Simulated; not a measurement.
## Cu started on an In site and Cu started on an In site, 8.80 Å apart on the ideal sites in bixbyite In2O3, 80 atoms, charge 0 (first site at 0.534, 0.500, 0.250 in fractions of the cell)

All numbers come from an electronic-structure code (PAW, plane waves, no spin–orbit coupling) at the single k point (¼, ¼, ¼) without its symmetry partners. The atoms were relaxed with PBEsol in a fixed cell; other functionals are single points on those atoms unless said otherwise. The valence top and gap of the host come from its small cell on a dense mesh, with the band extrema sought between the mesh points, lined up by the mean potential, PBEsol gap 1.04 eV, r²SCAN gap 1.65 eV.

Cell: a = 10.161 Å, b = 10.161 Å, c = 10.161 Å, α = 90.00°, β = 90.00°, γ = 90.00°.

Nearest atoms after relaxation, from the placed atom (for vacancies from the middle of the vacant sites): O at 2.04 Å, O at 2.04 Å, O at 2.09 Å, O at 2.09 Å, O at 2.12 Å, O at 2.12 Å, In at 3.32 Å, In at 3.32 Å.

Chemical potentials μ are those of reference phases of the elements at zero temperature by the same functional (the usual solids, diamond for C, grey Sn, and the molecules H2, N2, O2, F2, Cl2, Br2 and S8).

```tsv
functional	E(defect) − E(host) − Σ nμ + q·E_VBM (eV)	monopole (eV)	alignment (eV)	formation energy at E_F = VBM (eV)	moment (μB)	wall time, shared host
PBEsol	8.03	0.00	0.00	8.03	4.0	5.7 s on NVIDIA GB200 (relaxation)
r²SCAN	8.14	0.00	0.00	8.14	4.0	6.4 s on NVIDIA GB200
```

r²SCAN one-electron levels near the gap (the ten most localised at most), from the host's valence top:

| level (eV) | spin | filling | atoms sharing it | element of the atom with most weight |
| --- | --- | --- | --- | --- |
| -0.25 | up | 1.00 | 33.5 | spread |
| -0.17 | up | 1.00 | 27.5 | spread |
| -0.13 | down | 1.00 | 30.4 | spread |
| -0.11 | down | 1.00 | 30.5 | spread |
| 0.01 | up | 1.00 | 17.2 | Cu |
| 0.05 | up | 1.00 | 19.8 | Cu |
| 1.14 | down | 0.00 | 6.8 | Cu |
| 1.14 | down | 0.00 | 6.9 | Cu |
| 1.50 | down | 0.00 | 7.4 | Cu |
| 1.50 | down | 0.00 | 7.5 | Cu |

PBEsol tends to spread a hole over several anions where a hybrid would trap it on one, and single points on PBEsol atoms lack that distortion.

All elements are taken at their own reference at once; growth conditions shift these energies, within the limits that competing phases set.

One k point and a cell of this size can leave errors of several tenths of an eV in such numbers.
